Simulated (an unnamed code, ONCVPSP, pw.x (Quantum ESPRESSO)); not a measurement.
**From atom to crystal: ONCV potential for Hf**

```json
{
  "Element": "Hf",
  "Generator": "ONCVPSP 4.0.1",
  "Type": "optimised norm-conserving Vanderbilt (ONCV)",
  "Functional": "PBE",
  "Relativity": "scalar-relativistic",
  "Frozen core": "[Kr] 4d10 4f14",
  "Valence charge": "12",
  "Reference configuration": "5s2 5p6 5d2 6s2",
  "Partial waves": "5s+6s: rc 1.60 bohr, ncon 3, nbas 7, qcut 5.8 1/bohr, 2 projectors; 5p: rc 1.90 bohr, ncon 4, nbas 8, qcut 6.6 1/bohr, 2 projectors, debl 3.9 Ha; 5d: rc 1.60 bohr, ncon 5, nbas 9, qcut 6.2 1/bohr, local",
  "Local potential": "the d channel",
  "Core correction": "Teter function, fcfact 3.75, rcfact 1.5"
}
```

Atomic tests: cutoffs needed: 15 Ha and 35 Ha (the cutoffs (Ha) at which the residual kinetic energy of the hardest occupied pseudo-wave falls to 1 and 0.1 mHa per electron); ghost test: no bound ghost flagged; no localised positive-energy state flagged; configuration tests: 1 of 4 tests not solved or not reliable.

Crystal test: fcc Hf in pw.x 7.5, no spin, 13³ k-points, Fermi–Dirac smearing 0.01 Ry, cutoffs 85/340 Ry. The reference is all-electron LAPW (unnamed code) with the same functional, mesh and smearing; V0 and B0 come from Birch–Murnaghan fits to the pressures at five volumes. Errors are pseudo minus all-electron; Δ is the rms difference of the E(V) curves that follow from these fits, minima aligned, over ±6 % about the mean V0. Mesh and smearing are coarse, so the numbers serve the comparison and aren't converged zero-temperature values; the lattice is a test structure that the element need not adopt.

All-electron: a0 = 4.490 Å (V0 = 22.63 Å³/atom), B0 = 101.6 GPa.

**Question.** How far does the potential miss the all-electron equation of state?

**Answer.** mean pressure error (GPa): -0.77; a0 (Å): 4.479; a0 error (%): -0.25; B0 error (%): +0.6; Δ (meV/atom): 3.8. Atomic configuration tests: 1 of 4 tests not solved or not reliable.

```
V (Å³/atom)  P all-electron (GPa)  P pseudo (GPa)
     21.547                  5.40            4.53
     22.114                  2.43            1.62
     22.681                 -0.23           -0.99
     23.248                 -2.62           -3.33
     23.815                 -4.76           -5.44
```

**Question.** At the middle volume, how do free energy and pressure move when the wave cutoff is lowered (ecutrho kept at four times it)?

**Answer.**

| cutoff (Ry) | shift of F (meV/atom) | shift of P (GPa) |
| --- | --- | --- |
| 38 | +11.6 | -0.27 |
| 51 | +3.8 | -0.05 |
| 68 | +2.0 | -0.04 |

The run at the middle volume (84 k-points, 6 iterations) took about 28 s on one core of a shared host (Intel(R) Xeon(R) Platinum 8259CL CPU @ 2.50GHz, 96 threads, 755 GiB, load 87).
